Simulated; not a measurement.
**Structures of TlSi$_{2}$: which is lowest?**

Plane-wave DFT with scalar-relativistic PAW potentials, cutoff 420 eV, Γ-centred meshes chosen by cell and gap, Gaussian smearing with energies taken to zero width. Every cell was relaxed (cell and atoms) in a run of its own, within the symmetry of its start. Functional: PBE.

Relaxed structures (starts from databases or built by putting these elements on another compound's sites):
A. Fm-3m, 3 atoms in the computed cell, a = 6.674 Å; sites (symmetry × multiplicity) Tl m-3m × 4, Si -43m × 8; start: built
B. Fd-3m, 6 atoms in the computed cell, a = 7.878 Å; sites (symmetry × multiplicity) Tl -43m × 8, Si .-3m × 16; start: built
C. P-62m, 9 atoms in the computed cell, a = 8.506 Å, c = 3.766 Å; sites (symmetry × multiplicity) Tl -6.. × 2 + -62m × 1, Si m2m × 3 + m2m × 3; start: built

Q: Rank them by energy. Could pressure change the order?

A:
| structure | group | E − E(lowest) (meV/atom) | V (Å³/atom) | gap on mesh (eV) |
| --- | --- | --- | --- | --- |
| B | Fd-3m | 0.0 | 20.37 | 0.00 |
| C | P-62m | 145 | 26.22 | 0.00 |
| A | Fm-3m | 449 | 24.78 | 0.00 |

B is lowest, 145 meV/atom under C. The lowest is also the densest of these, so pressure wouldn't bring one of the others in at first order. Other structures may lie lower than all of these, and vibrations aren't counted.

Spin-orbit coupling is left out, which matters for the bands of heavy elements. For Tl, Pb and Bi spin-orbit coupling shifts energies too.

Time and hardware: 3 timed runs behind this (PBE cell relaxation; inputs of 3 to 9 atoms) took 19 s to 7.3 min of wall time each, on one thread of Arm Neoverse V1. Launch command: `dft run input.yaml --threads 1 --pin off --max-ram 2560MiB --backend cpu --events-out ev --progress --plain --runs-dir out`. The hosts were shared with other jobs. The program was a development build.
